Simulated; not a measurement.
# Na₂WO₄ — O-17 NMR of the central transition

Cell: a Materials Project structure (computed, not necessarily an observed phase), its atoms then relaxed with PBE in this cell.

Space group Fd-3m:1 (No. 227); a = 9.0749 Å.

```csv
site,Wyckoff,site symmetry,x,y,z
Na,16d,.-3m,0.1250,0.3750,0.8750
W,8a,-43m,0.7500,0.7500,0.2500
O,32e,.3m,0.8641,0.6359,0.1359
```

One atom of each set is listed; the run and its k-mesh use a cell of 14 atoms with edges of 6.42, 6.42, 6.42 Å.

Method: Kohn–Sham DFT, r2SCAN, plane waves and PAW, scalar-relativistic, 500 eV cutoff, Γ-centred 4×4×4 k-points, Fermi–Dirac smearing 0.02 eV.

O-17 has I = 5/2 and Q = -25.58 mb (Pyykkö 2018); at 14.1 T its Larmor frequency is ν₀ = 81.4 MHz. Only the quadrupole interaction is simulated: positions count from each site's isotropic chemical shift, and J coupling is left out, as are shift anisotropy and dipolar coupling, which fast spinning averages.

**Question.** Give C_Q, η, the quadrupolar product P_Q = |C_Q|(1 + η²/3)^½, the second-order isotropic shift and the breadth of the pattern (fast magic-angle spinning) for each O site.

**Answer.** 

```csv
site,first shell,C_Q (MHz),η,P_Q (MHz),δ_QIS (ppm),breadth (kHz)
O,1 W at 1.79 Å; also 3 Na at 2.37 Å,-1.41,0.00,1.41,-1.80,0.314
```

δ_QIS = −(ν_Q²/30ν₀²)[I(I+1) − 3/4](1 + η²/3) × 10⁶ ppm with ν_Q = 3|C_Q|/[2I(2I−1)]; it falls as 1/B₀² in ppm, and the breadth as 1/B₀ in kHz.

An axis of threefold or higher order runs through O, so V_zz lies along it and η is zero.

The largest force is 0.5 eV/Å, so the atoms aren't at the calculated equilibrium and relaxing them would move these values. Without spin–orbit coupling the gradients at and beside W can be off by some per cent, at some sites by more.

Timing: the run behind this (14 atoms in its input) took 8.1 s (wall time) on one thread of AMD EPYC 9R45 (Zen 5). The command was `dft run input.yaml --threads 1 --pin off --max-ram 2560MiB --backend cpu --events-out ev --progress --plain --runs-dir out`. The host was shared, and the program was a development build.
